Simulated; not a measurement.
Single point with r2SCAN, no spin polarisation. Cutoff 500 eV, PAW datasets, 5×3×3 (shifted by 0.5, 0, 0.5 steps) k mesh, fermi-dirac filling (width 0.1 eV).

Computed maps in the lattice plane spanned by a (left to right, 4.02 Å, 12 points from zero) and c (bottom to top, 7.76 Å, 24 points from zero), 105° apart, at height 0.633 along b. The fields are smooth PAW ones with compensation charges, not the true ones near nuclei.

Valence density. Digits on a logarithmic scale: 0 up to 0.03 e/Å³, each further digit a factor of 1.6, 9 from 1.3 e/Å³ up:
```
322234678754
211235899853
211236999753
111245898642
101245666532
001245665431
001245555421
001345555321
001345554320
012345554310
112455543210
123566653211
235799964322
347999974333
459999965444
669999965666
667999666787
766666678999
765555689999
755445689999
654445689997
544444678876
433334566665
332234566654
```

Q: The cell is BaCu7As4. Which atoms lie within 0.2 Å of this plane, and where (fractions of a and c)?

A: Cu at (0.35, 0.38), As at (0.76, 0.19). The whole cell:
```
Cu Ba As
1.0
     0.00922   -0.00861    4.01958
     5.31349   -5.29978    2.03328
     5.30377    5.29928   -2.00899
Cu Ba As
7 1 4
Direct
  0.35413 0.63324 0.37510
  0.59037 0.36271 0.61211
  0.97211 0.38982 0.36468
  0.65783 0.55063 0.88918
  0.18631 0.12907 0.54725
  0.29627 0.46824 0.11800
  0.79198 0.90543 0.43528
  0.01019 0.00729 0.01227
  0.45187 0.78855 0.66500
  0.26970 0.32790 0.79892
  0.58981 0.17959 0.32627
  0.76468 0.65085 0.18624
```

Origin: a cell with a point defect, so it need not be a known compound. Caveats: the k mesh is coarse if the cell is a metal; atoms or cell far from equilibrium.

Timing: the run behind this (12 atoms in its input) took 4.5 min of wall time on 2 threads (processor not recorded). The program was a development build.
